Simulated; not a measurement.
Method: DFT PBE+D3(BJ), scalar-relativistic, plane waves, PAW. Settings: cutoff 420 eV, Γ-centred meshes spaced at most about 0.3 Å⁻¹, and about 0.25 Å⁻¹ or finer for metals (2π included), Gaussian smearing. Collinear spin in cells that started with moments and kept them past the coarse steps, no spin elsewhere.

Temperature and zero-point effects are left out. All come from trial cells, and lower structures may exist.

Question: Which of these relaxed structures of HNCl3 is the lowest in energy?
1.

Space group R-3m:H (No. 166). a = 6.174 Å, b = 6.174 Å, c = 7.483 Å, α = 90.00°, β = 90.00°, γ = 120.00°
| atom | site | symmetry | x | y | z |
| --- | --- | --- | --- | --- | --- |
| H | 3a | -3m | 0.0000 | 0.0000 | 0.0000 |
| N | 3b | -3m | 0.0000 | 0.0000 | 0.5000 |
| Cl | 9d | .2/m | 0.3333 | 0.1667 | 0.1667 |

2.

Space group Pm-3m (No. 221). a = 4.355 Å, b = 4.355 Å, c = 4.355 Å, α = 90.00°, β = 90.00°, γ = 90.00°
| atom | site | symmetry | x | y | z |
| --- | --- | --- | --- | --- | --- |
| H | 1a | m-3m | 0.0000 | 0.0000 | 0.0000 |
| N | 1b | m-3m | 0.5000 | 0.5000 | 0.5000 |
| Cl | 3c | 4/mm.m | 0.0000 | 0.5000 | 0.5000 |

Answer: 2. It has the cubic perovskite type, space group Pm-3m (No. 221); the next, 1, with space group R-3m (No. 166), lies 223 meV/atom higher. Largest moments: 2 0.7 μB, 1 2.5 μB. Counting Cl atoms around H and N (those within 1.25 times the shortest such distance or 1.15 times the sum of covalent radii, 1.27 where that leaves under three; the shortest distance is added where it exceeds 1.18 times the sum of covalent radii), the lowest has H 12 from 3.1 Å, N 6 from 2.2 Å and the next has H 6 from 2.2 Å, N 12 from 3.1 Å. Even the lowest lies +1.24 eV/atom against the elements.

With hydrogen, zero-point motion can shift such differences by 10 meV/atom or more. The magnetic state reached may not be the lowest. Cells relaxed within their symmetry can be saddle points. Some types were kept out of the candidates beforehand, so the set may lack a known form.

Timing: of two of the runs behind this (PBE+D3(BJ) cell relaxation; inputs of 5 atoms), the shorter took 31 s of wall time and the longer 3.3 min, on one thread of Intel Xeon at 2.7 GHz. Launch command: `dft run input.yaml --threads 1 --pin off --max-ram 2560MiB --backend cpu --events-out ev --progress --plain --runs-dir out`. The hosts were shared, and the program was a development build.
